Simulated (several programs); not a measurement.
**What each method gives for LuN (honeycomb monolayer)**

A free-standing honeycomb monolayer of LuN, relaxed with r2SCAN in the unnamed code, was computed with several methods. The sheet's in-plane cell has a = 3.691 Å, b = 3.691 Å (γ = 120.0°), and its outermost atoms lie 0.00 Å apart along the normal. Lu is surrounded by 3 N at 2.13 Å; N is surrounded by 3 Lu at 2.13 Å. The calculation is spin-unpolarised, and the structure need not be a phase that has been made.

```
Lu N
1.0
     3.69127    0.00000    0.00000
    -1.84563    3.19673    0.00000
     0.00000    0.00000   24.60000
Lu N
1 1
Direct
  0.33333 0.66667 0.33333
  0.66667 0.33333 0.33333
```
Two periodic directions, a and b.

Gaps and times are for a single point on this cell. Times are rough, from shared hosts (AMD EPYC 7R13 Processor; AMD EPYC 7R43 64-Core Processor; NVIDIA H100 80GB HBM3), and each method has its own mesh and cell size. A dagger marks a closed or tiny gap in a crystal that DFT finds insulating: a failure of the method or a wrong SCF state. PM6 (MOPAC), PM7 (MOPAC), GFN1-xTB (tblite), GFN2-xTB (tblite) treat a cluster of cells at its zone centre, which samples few k points: where these miss a band edge, the gap comes out too large for that reason alone. Gaps from k meshes are read at a limited set of points (mesh, symmetry points, PBE's band edges), so each method's own least gap may be somewhat smaller. xTB and the PM methods were fitted mostly to molecules, and can miss a solid's gap by electronvolts. Times of the plane-wave ladder aren't listed, since it ran on unlike processors and cards. d marks a direct gap, i an indirect one (no mark: not told apart), a dash a value that wasn't computed or didn't pass its checks.

| method | kind | gap (eV) | atoms computed | processor time |
| --- | --- | --- | --- | --- |
| GFN1-xTB (DFTB+) | tight binding | 0.86 i | 2 | – |
| GFN1-xTB (tblite) | tight binding | 0.68 | cluster | – |
| GFN2-xTB (tblite) | tight binding | 0.27† | cluster | – |
| PM6 (MOPAC) | semi-empirical | 7.67 | cluster | – |
| PM7 (MOPAC) | semi-empirical | 3.09 | cluster | – |
| light PBE (260 eV and a coarse mesh) | light plane-wave | 0.75 i | 2 | 5.3 s |
| LDA | semilocal | 0.73 i | 2 | – |
| PBE+SOC | semilocal | 0.62 i | 2 | – |
| PBE | semilocal | 0.76 i | 2 | – |
| HSE06 | hybrid | 1.82 i | 2 | – |
| PBE0 | hybrid | 2.54 i | 2 | – |
| r2SCAN | semilocal | 1.11 i | 2 | – |
| LC-ωPBE | hybrid | 6.60 i | 2 | – |
| r2SCANh | hybrid | 1.77 i | 2 | – |
| HSE06+SOC | hybrid | 1.74 i | 2 | – |

Against HSE06 (1.82 eV) and with closed or daggered gaps left aside, the nearest gap at the points sampled is that of r2SCANh (-0.05 eV) and the farthest that of PM6 (MOPAC) (+5.85 eV). HSE06 is only a yardstick of convenience, and nearness to it can be luck.

Runs without a result: GLLB-SC (GPAW) (single point), PBE/single zeta (GPAW) (single point).

Only the rows marked +SOC include spin-orbit coupling.
